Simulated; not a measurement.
**Structure relaxation of CdS₂**

These are results of DFT PBE, scalar-relativistic, plane waves, PAW, not measurements. Cutoff 420 eV, Γ-centred k mesh, Gaussian smearing, no spin polarisation in the final step.

The start puts CdS₂ on the sites of a reported BaN2 cell (C2/c, No. 15), with Cd in place of Ba, S in place of N, at a guessed volume.

```
Cd S
1.0
     3.84463   -2.35587    0.00000
     3.84463    2.35587    0.00000
    -1.99188    0.00000    7.49868
Cd S
2 4
Direct
  0.79960 0.20040 0.25000
  0.20040 0.79960 0.75000
  0.15070 0.44330 0.04540
  0.55670 0.84930 0.45460
  0.84930 0.55670 0.95460
  0.44330 0.15070 0.54540
```

Cell and atoms relax at zero pressure; the relaxation can't lower the symmetry of the start. After a coarse first stage the cell is made exact in the group found at 0.06 Å.

Formation energies are uncorrected and refer to the elements' standard structures at the same level.

(1) What does it relax into?

(2) What are its volume, energy, density and gap?

Results:

(1) It ends in C2/m (No. 12). Conventional cell: a = 7.198 Å, b = 4.198 Å, c = 5.283 Å, β = 117.4°. Cd has 6 S at 2.73–2.74 Å; around S lie 1 S at 2.10 Å.

```cif
data_structure
_symmetry_space_group_name_H-M 'C2/m'
_symmetry_Int_Tables_number 12
_cell_length_a 7.1983
_cell_length_b 4.1979
_cell_length_c 5.2833
_cell_angle_alpha 90.000
_cell_angle_beta 117.391
_cell_angle_gamma 90.000
_cell_volume 141.75
loop_
_atom_site_label
_atom_site_type_symbol
_atom_site_symmetry_multiplicity
_atom_site_Wyckoff_symbol
_atom_site_fract_x
_atom_site_fract_y
_atom_site_fract_z
_atom_site_occupancy
Cd1 Cd 2 c 0.00000 0.00000 0.50000 1
S1 S 4 i 0.57322 0.00000 0.22396 1
```

(2) The volume per atom is 23.62 Å³ and the density is 4.14 g/cm³. The energy over the elements is -0.27 eV/atom and the gap on the 10×10×4 mesh is 0 eV (a metal).

The final run used a 10×10×4 mesh on its 6-atom cell and 0.02 eV smearing. The k mesh leaves about 4 meV/atom of noise in metals. A structure relaxed within its symmetry needn't be a true minimum.

Time and hardware: 6 timed runs behind this (inputs of 2 to 32 atoms) took 8.6 s to 9 min of wall time each (median 20 s), on 1 to 10 threads of Intel Xeon Platinum 8259CL (Skylake/Cascade Lake), where recorded. Of these: PBE single point, 8.6 s on one thread; PBE cell relaxation (3 runs), 15 s to 9 min each on one thread. The times give a sense of scale, and aren't a controlled comparison. Some hosts were shared, and the program was a development build.
